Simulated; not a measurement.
**delafossite-structured AgRhO2**

Computed with an electronic-structure code (plane waves, PAW, 420 eV cutoff): PBEsol, scalar-relativistic, no spin polarisation, Γ-centred 12×12×12 mesh, 0.05 eV Gaussian smearing; PAW files: the program's generated set soft_2.

```yaml
crystal:
  lattice:
    - [1.52674, 0.88146, 6.19208]
    - [-1.52674, 0.88146, 6.19208]
    - [0.00000, -1.76292, 6.19208]
  atoms:
    - { symbol: Ag, position: [0.00000, 0.00000, 0.00000] }
    - { symbol: Rh, position: [0.50000, 0.50000, 0.50000] }
    - { symbol: O, position: [0.11277, 0.11277, 0.11277] }
    - { symbol: O, position: [0.88723, 0.88723, 0.88723] }
```

The cell came from substitution into a structure type; whether the compound takes it is for experiment to say.

The cell has space group R-3m (read at 0.01 Å). In it the stress is 0.01, 0.01, 0.00, 0.00, 0.00, 0.00 GPa and the largest force component 0.002 eV/Å. Each change below starts from this cell, without further relaxation. Stress is in GPa, positive in compression, in the order xx, yy, zz, yz, xz, xy; energies are counted from the cell above.

Q: One atom was moved along a Cartesian axis, and these forces appeared. Which atom, and about how far?
```tsv
atom	Fx (eV/Å)	Fy	Fz
Ag1	0.000	0.000	0.430
Rh2	0.000	0.000	1.029
O3	0.000	0.000	-1.466
O4	0.000	0.000	0.007
```

A: Atom 3 (O) is moved by 0.08 Å along z; the energy changes by 59.0 meV per cell.

Q: What stress follows from an engineering strain of -1 % in xx, atoms carried along?

A: 3.18, 1.11, 1.41, -0.62, 0.00, 0.00 GPa; the energy changes by 4.9 meV per cell. The gap on the mesh goes from 0.45 eV to 0.43 eV.
```tsv
atom	Fx (eV/Å)	Fy	Fz
Ag1	0.000	0.000	0.000
Rh2	0.000	0.000	0.000
O3	0.000	0.094	-0.113
O4	0.000	-0.094	0.113
```
The change of the stress over the strain gives a clamped-atom stiffness of about 318 GPa for this component, a secant value that lies under the elastic constant in tension and over it in compression, by several per cent for each per cent of strain.
In a harmonic crystal the energy would rise by V(½Cε² − σ₀ε), with σ₀ the stress of the unstrained cell, = 5.0 meV, which matches.

Timing: 3 timed runs behind this (PBEsol single point; inputs of 4 atoms) needed 12 to 30 s of wall time each, on 4 threads (processor not recorded). The program was a development build.
